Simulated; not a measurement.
The calculation used DFT PBE, scalar-relativistic, plane waves, PAW. All cells share a 420 eV cutoff and Γ-centred k meshes spaced about 0.3 Å⁻¹ or finer (0.25 for metals, 2π included). No spin polarisation.

Relaxed forms of Y2Be2Te3S2:

Cell 1. Space group P1 (No. 1), triclinic, a = 5.828 Å, b = 7.309 Å, c = 7.563 Å, α = 90.7°, β = 107.2°, γ = 113.1°. Y on its first site has 1 S at 2.59 Å, 2 S at 2.91–2.98 Å, 1 Te at 2.94 Å, 2 Te at 3.17–3.28 Å and 1 Be at 3.37 Å; Be on its first site has 1 S at 1.98 Å, 2 Te at 2.39–2.42 Å, 1 Be at 2.68 Å and 1 Y at 3.24 Å; Te on its first site is surrounded by 2 Be at 2.38–2.42 Å and 2 Y at 3.11–3.17 Å; S on its first site has 1 Be at 2.00 Å and 3 Y at 2.78–2.98 Å; 5 more sites not described.

Cell 2. Space group I4/mmm (No. 139), tetragonal, a = 5.583 Å, c = 13.829 Å. Y has 2 Te at 2.79 Å, 4 S at 3.10 Å and 2 Te at 3.46 Å; around Be lie 1 S at 2.00 Å and 4 Te at 2.79 Å; Te on a site of symmetry -4m2 has 4 Be at 2.79 Å and 2 Y at 3.46 Å; S has 1 Be at 2.00 Å, 1 S at 2.71 Å and 4 Y at 3.10 Å; 1 more site not described.

Question: Order them by Kohn–Sham gap, widest first, and say which is lowest in energy.

Answer: Gaps on the mesh: 1.51 eV for cell 1, none for cell 2. Lowest in energy is cell 1; cell 2 lies 309 meV/atom higher. The lowest form also has the widest gap. Counting S or Te atoms around Be and Y (for each partner element, those within 1.25 times its shortest distance or 1.15 times the sum of covalent radii, where it is the nearest in units of that sum or under 1.3; a plus sign parts groups by distance over the sum of covalent radii): cell 1 (P1, 31.1 Å³/atom) has Y 6, Be 3; cell 2 (I4/mmm, 23.9 Å³/atom) has Y 2+6, Be 1+4.

Gaps are read on each cell's k mesh and can be smaller between its points; Kohn–Sham gaps at this level usually fall short of measured ones, and a small gap can close altogether. These runs have no spin–orbit coupling, which can matter for Te. With atoms moved at random, cell 2 (by 0.31 eV/atom) fell into a lower structure and cell 1 came back. Some structure types and database cells were kept out of the candidates from the start, so a known form may be missing.

Wall-clock times, where recorded: PBE cell relaxation (2 runs, 9 atoms), 4.4 to 7.8 min each on 1 to 4 threads; PBE phonon run, 25 min on 3 threads. They ran on Arm Neoverse N1. Launch command of the longest: `dft run input.yaml --threads 3 --pin off --max-ram 7680MiB --backend cpu --events-out ev --progress --plain --runs-dir out`. Each time covers all that its run computed. The hosts were shared with other jobs. The program was a development build.
